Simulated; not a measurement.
Elements on the sites of an ideal wurtzite lattice, at a guessed lattice constant:

```
Be Mg Zn Cd Te
1.0
     0.00000    0.00000   -6.58389
     4.06413    7.03928    0.00000
     4.06413   -7.03928    0.00000
Be Mg Zn Cd Te
5 1 1 1 8
Direct
  0.00000 0.16667 0.33333
  0.00000 0.16667 0.83333
  0.00000 0.66667 0.33333
  0.00000 0.66667 0.83333
  0.50000 0.33333 0.66667
  0.50000 0.83333 0.66667
  0.50000 0.83333 0.16667
  0.50000 0.33333 0.16667
  0.62200 0.16667 0.33333
  0.62200 0.16667 0.83333
  0.62200 0.66667 0.33333
  0.62200 0.66667 0.83333
  0.12200 0.33333 0.66667
  0.12200 0.33333 0.16667
  0.12200 0.83333 0.66667
  0.12200 0.83333 0.16667
```

Cell and atoms were relaxed without symmetry on coarser meshes and computed once more. These are results of DFT PBEsol, scalar-relativistic, plane waves, PAW, not measurements.

Settings: cutoff 420 eV, Γ-centred mesh 4×3×3 on the computed 16-atom cell, Gaussian smearing of 0.02 eV; no spin polarisation.

The relaxation ran on 2×2×2 (shifted) k points with a smearing of 0.1 eV, from sites shaken by 0.02 Å.

Q: What does the relaxation give?

A: A volume of 25.39 Å³/atom and a gap on the mesh of 1.68 eV. It lies 0.36 eV/atom below the elements' standard states (static lattices, no corrections for gases). The atoms leave their sites by 0.15 Å (root mean square) and 0.28 Å at most, and the cell stretches by up to 1.9 % at fixed volume.

```
CELL_PARAMETERS angstrom
0.00104 -0.00508 -6.88234
4.14614 7.14115 0.00479
4.12698 -7.13009 -0.00607
ATOMIC_POSITIONS crystal
Be 0.99931 0.16760 0.34070
Be 0.99872 0.17194 0.82966
Be 0.99717 0.66917 0.33249
Be 0.99982 0.66099 0.83362
Be 0.50172 0.33552 0.66697
Mg 0.48958 0.83645 0.67537
Zn 0.49401 0.83325 0.16535
Cd 0.48774 0.32703 0.16564
Te 0.64322 0.16668 0.35720
Te 0.64669 0.17979 0.81587
Te 0.64907 0.67464 0.33286
Te 0.64368 0.64465 0.83135
Te 0.13706 0.33514 0.66667
Te 0.08866 0.33285 0.16698
Te 0.09265 0.83505 0.66901
Te 0.11225 0.83513 0.16631
```

The final mesh leaves forces up to 0.04 eV/Å and stresses up to 0.6 GPa: the relaxation ran on a coarser mesh, so the cell's shape, its bonds and its energy belong partly to that mesh.

Spin-orbit coupling is left out, which matters for the bands of heavy elements. The gap is read on a mesh, which can miss the band edges, so it can be too wide.

Cost: 2 runs of about 2.5 core-minutes in all (earlier runs that led there not counted), on Intel Xeon 6975P-C (Granite Rapids) (shared hosts).